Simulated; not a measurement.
# Structure relaxation of K3F

Method: DFT PBE, scalar-relativistic, plane waves, PAW. Cutoff 420 eV, Γ-centred k mesh, Gaussian smearing, no spin polarisation in the final step.

K3F was placed on the anti-ReO3 structure type (Pm-3m, No. 221), with F in place of Re, K in place of O, at a guessed volume.

```
CELL_PARAMETERS angstrom
5.33997 0.00000 0.00000
0.00000 5.33997 0.00000
0.00000 0.00000 5.33997
ATOMIC_POSITIONS crystal
K 0.50000 0.00000 0.00000
K 0.00000 0.50000 0.00000
K 0.00000 0.00000 0.50000
F 0.00000 0.00000 0.00000
```

Cell and atoms relax at zero pressure; the relaxation can't lower the symmetry of the start.

Energies over the elements count from the elements' standard structures at the same level (F₂ as a molecule), with no empirical corrections.

Q: Describe the relaxed structure.

A: It keeps Pm-3m (No. 221). The result has the ReO3 structure. Conventional cell: a = 5.619 Å. Around K lie 2 F at 2.81 Å; F has 6 K at 2.81 Å.

```xyz
4
Lattice="5.6193 0.0000 0.0000 0.0000 5.6193 0.0000 0.0000 0.0000 5.6193" Properties=species:S:1:pos:R:3 pbc="T T T"
K     2.8096    0.0000    0.0000
K     0.0000    2.8096    0.0000
K     0.0000    0.0000    2.8096
F     0.0000    0.0000    0.0000
```

Q: What are its volume, energy, density and gap?

A: The volume per atom is 44.36 Å³. The density is 1.28 g/cm³ and the energy over the elements is -1.21 eV/atom. The gap on the 8×8×8 mesh is 0 eV (a metal).

The final run used a 8×8×8 mesh on its 4-atom cell and 0.10 eV smearing. For metals, differences of a few meV/atom aren't resolved. A later test with randomly moved atoms came back to it. The steps took about 40 core-seconds in all.

Cost: 5 runs of about 2.1 core-minutes in all, on Intel Xeon 6975P-C (Granite Rapids) (shared hosts).